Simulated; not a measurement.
**Na₂F₃: from a trial structure to a relaxed crystal**

Method: DFT PBE, scalar-relativistic, plane waves, PAW. Cutoff 420 eV, Γ-centred k mesh, Gaussian smearing, collinear spin, first started from parallel moments.

The start puts Na₂F₃ on the sites of a reported Ni3S2 cell (R32, No. 155), with Na in place of S, F in place of Ni, at a guessed volume.

```
Na F
1.0
     2.88549    1.66594    2.38944
    -2.88549    1.66594    2.38944
     0.00000   -3.33187    2.38944
Na F
2 3
Direct
  0.25210 0.25210 0.25210
  0.74790 0.74790 0.74790
  0.50000 0.24490 0.75510
  0.75510 0.50000 0.24490
  0.24490 0.75510 0.50000
```

Cell and atoms relax at zero pressure; the relaxation can't lower the symmetry of the start. After a coarse first stage the cell is made exact in the group found at 0.06 Å.

Energies over the elements count from the elements' standard structures at the same level (F₂ as a molecule), with no empirical corrections.

Problem. Which crystal results?

Solution. It keeps R32 (No. 155). Conventional cell: a = 6.013 Å, c = 7.257 Å. Na is coordinated by 6 F at 2.27–2.40 Å; around F lie 4 Na at 2.27–2.40 Å and 2 F at 2.44 Å.

```cif
data_structure
_symmetry_space_group_name_H-M 'R32:H'
_symmetry_Int_Tables_number 155
_cell_length_a 6.0128
_cell_length_b 6.0128
_cell_length_c 7.2567
_cell_angle_alpha 90.000
_cell_angle_beta 90.000
_cell_angle_gamma 120.000
_cell_volume 227.21
loop_
_atom_site_label
_atom_site_type_symbol
_atom_site_symmetry_multiplicity
_atom_site_Wyckoff_symbol
_atom_site_fract_x
_atom_site_fract_y
_atom_site_fract_z
_atom_site_occupancy
Na1 Na 6 c 0.00000 0.00000 0.28508 1
F1 F 9 e 0.00000 0.69698 0.50000 1
```

Problem. What are its volume, energy, gap and moment?

Solution. The volume per atom is 15.15 Å³, the density is 2.26 g/cm³ and the energy over the elements is -2.12 eV/atom. The gap on the 12×12×12 mesh is 0 eV (a metal). The net moment per atom is 0.20 μB and the largest site moment is 0.33 μB.

The final run used a 12×12×12 mesh on its 5-atom cell and 0.10 eV smearing. For metals, differences of a few meV/atom aren't resolved. A structure relaxed within its symmetry needn't be a true minimum. The steps took about 2.4 core-minutes in all.